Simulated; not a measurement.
## YSb in the hBN structure

Computed with an electronic-structure code (plane waves, PAW, 420 eV cutoff): PBEsol, scalar-relativistic, no spin polarisation, Γ-centred 8×8×6 mesh, 0.05 eV Gaussian smearing. The datasets are the program's generated set soft_2.

```cif
data_structure
_symmetry_space_group_name_H-M 'P6_3/mmc'
_symmetry_Int_Tables_number 194
_cell_length_a 5.2158
_cell_length_b 5.2158
_cell_length_c 6.0415
_cell_angle_alpha 90.000
_cell_angle_beta 90.000
_cell_angle_gamma 120.000
_cell_volume 142.33
loop_
_atom_site_label
_atom_site_type_symbol
_atom_site_symmetry_multiplicity
_atom_site_Wyckoff_symbol
_atom_site_fract_x
_atom_site_fract_y
_atom_site_fract_z
_atom_site_occupancy
Y1 Y 2 c 0.33333 0.66667 0.25000 1
Sb1 Sb 2 d 0.33333 0.66667 0.75000 1
```

This is a trial structure; measured cells of the compound in the Crystallography Open Database are in space group Fm-3m (rock salt).

Which orbitals carry the states at the Fermi level, and how many states are there?

Within 0.1 eV of it: Y 4d 64 %, Sb 5p 35 % (shares among the projected shells). The density of states at the Fermi level is about 0.17 states/eV per cell, averaged over 0.3 eV.

Density of states (tetrahedra, averaged over 0.3 eV; states/eV per cell of 4 atoms; energy in eV from the Fermi level; projections on Löwdin-orthogonalised atomic orbitals, summed over sites):

| E | total | Y 4d | Sb 5p | Y 5s | Sb 5s | Y 4p |
| --- | --- | --- | --- | --- | --- | --- |
| -3.70 | 0.1 | 0.0 | 0.0 | 0.0 | 0.0 | 0.0 |
| -3.40 | 2.9 | 0.6 | 1.8 | 0.5 | 0.0 | 0.0 |
| -3.10 | 2.9 | 0.6 | 1.8 | 0.4 | 0.0 | 0.0 |
| -2.80 | 3.1 | 0.6 | 2.0 | 0.4 | 0.1 | 0.0 |
| -2.50 | 2.4 | 0.5 | 1.6 | 0.2 | 0.0 | 0.0 |
| -2.20 | 3.6 | 0.8 | 2.6 | 0.1 | 0.0 | 0.1 |
| -1.90 | 9.6 | 2.7 | 6.5 | 0.1 | 0.1 | 0.1 |
| -1.60 | 5.6 | 2.1 | 3.4 | 0.0 | 0.0 | 0.0 |
| -1.30 | 5.5 | 2.2 | 3.2 | 0.0 | 0.0 | 0.0 |
| -1.00 | 2.4 | 0.9 | 1.4 | 0.0 | 0.0 | 0.0 |
| -0.70 | 1.4 | 0.5 | 0.8 | 0.0 | 0.0 | 0.0 |
| -0.40 | 0.5 | 0.1 | 0.3 | 0.0 | 0.0 | 0.0 |
| -0.10 | 0.1 | 0.1 | 0.1 | 0.0 | 0.0 | 0.0 |
| 0.20 | 0.4 | 0.3 | 0.1 | 0.0 | 0.0 | 0.0 |
| 0.50 | 1.2 | 1.0 | 0.1 | 0.0 | 0.0 | 0.0 |
| 0.80 | 1.9 | 1.7 | 0.1 | 0.0 | 0.0 | 0.0 |
| 1.10 | 3.1 | 2.7 | 0.2 | 0.0 | 0.0 | 0.0 |
| 1.40 | 4.4 | 3.7 | 0.2 | 0.1 | 0.0 | 0.0 |
| 1.70 | 3.0 | 2.3 | 0.2 | 0.2 | 0.0 | 0.0 |
| 2.00 | 4.5 | 3.5 | 0.3 | 0.2 | 0.1 | 0.0 |
| 2.30 | 6.7 | 5.4 | 0.4 | 0.3 | 0.1 | 0.0 |
| 2.60 | 4.4 | 3.5 | 0.4 | 0.2 | 0.1 | 0.0 |
| 2.90 | 8.5 | 6.6 | 0.6 | 0.6 | 0.3 | 0.0 |
| 3.20 | 8.0 | 5.8 | 1.0 | 0.6 | 0.2 | 0.0 |
| 3.50 | 7.2 | 4.7 | 1.2 | 0.3 | 0.2 | 0.0 |
| 3.80 | 4.2 | 1.9 | 0.8 | 0.4 | 0.2 | 0.0 |
| 4.10 | 3.5 | 1.4 | 0.8 | 0.3 | 0.2 | 0.0 |
| 4.40 | 3.0 | 1.2 | 0.6 | 0.3 | 0.2 | 0.0 |
| 4.70 | 3.3 | 1.3 | 0.5 | 0.3 | 0.3 | 0.0 |
| 5.00 | 2.5 | 0.8 | 0.4 | 0.3 | 0.2 | 0.0 |
| 5.30 | 2.0 | 0.4 | 0.3 | 0.4 | 0.1 | 0.0 |
| 5.60 | 2.8 | 0.5 | 0.4 | 0.5 | 0.1 | 0.0 |
| 5.90 | 3.3 | 0.5 | 0.5 | 0.6 | 0.1 | 0.0 |

Formal charges Y³⁺, Sb³⁻ balance and leave closed shells on every ion, yet the run finds no gap: the anions' valence bands overlap the cations' empty bands by 0.8 eV on the mesh. A better functional would shrink the overlap, but with one this large it would likely leave a semimetal or metal.

Spin–orbit coupling, which matters for such heavy elements, is left out.

Time and hardware: the PBEsol single point behind this (4 atoms in its input) took 24 s of wall time on 4 threads (processor not recorded). The program was a development build.
